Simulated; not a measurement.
**HfO2: strong compression**

The task here is to estimate one member of a computed series from the others.

Computed with an electronic-structure code (DFT r²SCAN, with the methods named in each step, unless a step's input says otherwise).

## The starting structure

Symmetry: Fm-3m, No. 225, cubic system. The conventional cell has a = 5.059 Å, b = 5.059 Å, c = 5.059 Å, α = 90.00°, β = 90.00°, γ = 90.00°. Around Hf (site symmetry m-3m) lie 8 O at 2.19 Å. Around O (site symmetry -43m) lie 4 Hf at 2.19 Å.

Coordinates:

```cif
data_structure
_symmetry_space_group_name_H-M 'Fm-3m'
_symmetry_Int_Tables_number 225
_cell_length_a 5.0587
_cell_length_b 5.0587
_cell_length_c 5.0587
_cell_angle_alpha 90.000
_cell_angle_beta 90.000
_cell_angle_gamma 90.000
_cell_volume 129.45
loop_
_atom_site_label
_atom_site_type_symbol
_atom_site_symmetry_multiplicity
_atom_site_Wyckoff_symbol
_atom_site_fract_x
_atom_site_fract_y
_atom_site_fract_z
_atom_site_occupancy
Hf1 Hf 4 a 0.00000 0.00000 0.00000 1
O1 O 8 c 0.25000 0.75000 0.75000 1
```

The file gives the conventional cell by its symmetry; the runs use the cell typed in the input.

Whether this phase is the stable one at these pressures isn't tested.

Atoms are numbered in the order of the input: Hf1, O2, O3.

Set-up of the first run:

File input.yaml:

```yaml
crystal:
  lattice:
    - [0.0, 2.5293298899, 2.5293298899]
    - [2.5293298899, 0.0, 2.5293298899]
    - [2.5293298899, 2.5293298899, 0.0]
  atoms:
    - { symbol: Hf, position: [0.0, 0.0, 0.0] }
    - { symbol: O, position: [0.25, 0.25, 0.25] }
    - { symbol: O, position: [0.75, 0.75, 0.75] }
kpoints:
  mp_grid: { grid: [11, 11, 11] }
  band_path:
    path:
      - [0.0, 0.0, 0.0]
      - [0.5, 0.0, 0.5]
      - [0.625, 0.25, 0.625]
      - [0.375, 0.375, 0.75]
      - [0.0, 0.0, 0.0]
      - [0.5, 0.5, 0.5]
      - [0.5, 0.25, 0.75]
      - [0.5, 0.0, 0.5]
    npoints: 14
scf:
  occupations: { method: fermi_dirac, width: 0.1 }
hamiltonian:
  xc: r2scan
  pseudopotentials: { kind: all_electron, lapw: { basis_error: 0.001 } }
output:
  forces: true
  stress: true
  eigenvalues: true
  populations: true
  dos: { projected: true, de: 0.2, e_range: [-14, 8] }
```

Started as:

```console
dft run input.yaml --threads 1 --pin off --max-ram 3072MiB --backend cpu --events-out ev --progress --plain --runs-dir out
```

Steps of the session up to this table: The reference volume, LAPW; Volume scaled by 1, crystal datasets; Volume scaled by 0.94, LAPW; Volume scaled by 0.88, LAPW; Volume scaled by 0.88, crystal datasets; Volume scaled by 0.8, LAPW; Volume scaled by 0.72, LAPW; Volume scaled by 0.62, LAPW; Volume scaled by 0.62, crystal datasets.

One table of the session follows, with a row left open; its other results are not shown here.

| method | volume over the first | volume (Å³/atom) | pressure (GPa) | gap on the k mesh (eV) |
| --- | --- | --- | --- | --- |
| LAPW | 1 | 10.788 | -0.12 | 4.37 |
| LAPW | 0.94 | 10.140 | 18.93 | 4.54 |
| LAPW | 0.88 | 9.493 | 45.01 | 4.71 |
| LAPW | 0.8 | 8.630 | 95.80 | 4.86 |
| LAPW | 0.72 | 7.767 | 175.14 | 4.94 |
| LAPW | 0.62 | ? | ? | ? |
| PAW | 1 | 10.788 | -0.03 | 4.38 |
| PAW | 0.94 | 10.140 | 19.02 | 4.55 |
| PAW | 0.88 | 9.493 | 45.10 | 4.73 |
| PAW | 0.8 | 8.630 | 95.82 | 4.88 |
| PAW | 0.72 | 7.767 | 175.02 | 4.96 |
| PAW | 0.62 | 6.688 | 345.16 | 4.92 |
| PAW (level accurate) | 0.62 | 6.688 | 345.57 | 4.90 |
| crystal datasets | 1 | 10.788 | -0.11 | 4.37 |
| crystal datasets | 0.88 | 9.493 | 45.02 | 4.71 |
| crystal datasets | 0.62 | 6.688 | 345.46 | 4.90 |

Estimate the missing values for LAPW, 0.62.

The run gave: volume (Å³/atom): 6.688; pressure (GPa): 345.44; gap on the k mesh (eV): 4.90.

To keep in mind: Warnings in the runs' records: crystal datasets made.

Run times: 17 timed runs behind this (inputs of 3 atoms) took 7.7 to 91 s of wall time each (median 59 s), on one thread of Intel Xeon at 2.5 GHz (Skylake/Cascade Lake). The hosts were shared, and the program was a development build.
